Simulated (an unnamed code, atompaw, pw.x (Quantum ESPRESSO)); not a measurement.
**magnesium (Mg): does the PAW (atompaw) potential hold in the solid?**

```json
{
  "Element": "Mg (Z = 12)",
  "Generator": "atompaw 4.2.0.5",
  "Type": "PAW",
  "Functional": "LDA (PW92)",
  "Relativity": "scalar-relativistic",
  "Frozen core": "[Ne]",
  "Valence charge": "2",
  "Reference configuration": "3s1 3p1",
  "Partial waves": "3s (bound): rc 2.90 bohr; 3s channel at 0.35 Ry: rc 3.00 bohr; 3p (bound): rc 3.00 bohr; 3p channel at 0.25 Ry: rc 3.00 bohr; 3d channel at -0.1 Ry: rc 3.00 bohr; 3d channel at 0.55 Ry: rc 3.00 bohr",
  "Local potential": "troulliermartins scheme with l = 3 at -0.5 Ry, radius 2.45 bohr",
  "Core correction": "smooth core density matched at 2.10 bohr",
  "Augmentation charge": "besselshape compensation charge, radius 2.20 bohr; PAW radius 3.00 bohr; waves and projectors: custom rrkj gramschmidtortho"
}
```

Atomic tests: cutoffs needed: 6 Ry and 6 Ry (the cutoffs (Ry, on a coarse ladder) from which the occupation-weighted sum of valence levels, in a spherical-Bessel basis at the reference potential, stays within 10 and 1 mRy of its value at 400 Ry); ghost test: no extra level below or beside the all-electron valence levels (s, p, d, f tested) (spherical-Bessel basis up to 400 Ry, 20 bohr box); lowest eigenvalue of the overlap operator: 0.37 (s channel).

Crystal test: diamond Mg in pw.x 7.5, no spin, 8³ k-points, Fermi–Dirac smearing 0.01 Ry, cutoffs 40/400 Ry. The reference is all-electron LAPW (unnamed code) with the same functional, mesh and smearing; V0 and B0 come from Birch–Murnaghan fits to the pressures at five volumes. Errors are pseudo minus all-electron; Δ is the rms difference of the E(V) curves that follow from these fits, minima aligned, over ±6 % about the mean V0. Mesh and smearing are coarse, so the numbers serve the comparison and aren't converged zero-temperature values; the lattice is a test structure that the element need not adopt.

```csv
V (Å³/atom),P all-electron (GPa),P pseudo (GPa)
35.736,0.70,0.77
36.677,0.33,0.38
37.617,-0.01,0.04
38.557,-0.30,-0.25
39.498,-0.55,-0.52
```

All-electron: a0 = 6.700 Å (V0 = 37.60 Å³/atom), B0 = 12.5 GPa.

Pseudopotential: mean pressure error (GPa): +0.05; a0 (Å): 6.709; a0 error (%): +0.13; B0 error (%): +0.2; Δ (meV/atom): 0.4. The largest radius (3.00 bohr) exceeds half the bond length (2.74 bohr), so the spheres overlap, which is one possible source of error among others.

**Question.** At the middle volume, how do free energy and pressure move when the wave cutoff is lowered (ecutrho held at 400 Ry)?

**Answer.**

```json
{"cutoff (Ry)": "18", "shift of F (meV/atom)": "+0.1", "shift of P (GPa)": "+0.00"}
{"cutoff (Ry)": "24", "shift of F (meV/atom)": "+0.0", "shift of P (GPa)": "+0.00"}
{"cutoff (Ry)": "32", "shift of F (meV/atom)": "+0.0", "shift of P (GPa)": "+0.00"}
```

The run at the middle volume (29 k-points, 7 iterations) took about 15 s on one core of a shared host (Intel(R) Xeon(R) Platinum 8488C, 96 threads, 744 GiB, load 38).
